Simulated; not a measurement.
Two states of CrAuS$_{2}$

```
Au Cr S
1.0
     1.78358    3.05617    0.00267
    -1.77118    3.04901   -0.00290
    -1.76387    1.01368    7.22862
Au Cr S
1 1 2
Direct
  0.79665 0.35525 0.51363
  0.26624 0.32954 0.99840
  0.93549 0.07496 0.81358
  0.75670 0.54840 0.17669
```

Method: r2SCAN; PAW, plane waves to 500 eV, 6×6×3 (shifted by 0, 0.5, 0 steps) mesh, fermi-dirac occupations (width 0.1 eV), atoms fixed.

State A: no moments (no spin polarisation). State B: Cr2 up (collinear spin).

**Question.** Compare the two self-consistent states.

**Answer.** State B is lower by 467.9 meV an atom at zero smearing; in free energy at this smearing B lies -446.2 meV an atom from A.

| state | free energy (meV/atom) | largest moment in a small sphere (μB) | net moment (μB/cell) | gap on mesh (eV) | pressure (GPa) | largest force (eV/Å) |
| --- | --- | --- | --- | --- | --- | --- |
| A | 446.2 | 0.00 | 0.00 | metal | -6.1 | 2.29 |
| B | 0.0 | 2.59 | 3.00 | 0.64 | 0.6 | 3.00 |

Origin: a strained cell with displaced atoms, so it need not be a known compound. Caveats: an odd or shifted mesh can miss the band edges, so this level's true gap may be smaller; no spin-orbit coupling, which can shift this gap by tenths of an eV; atoms or cell far from equilibrium; odd electron count without spin polarisation, so a magnetic state may lie lower; the k mesh is coarse if the cell is a metal.

Timing: of two timed runs behind this (inputs of 4 atoms), the shorter took 57 s of wall time and the longer 77 s, on one thread (processor not recorded). The program was a development build.
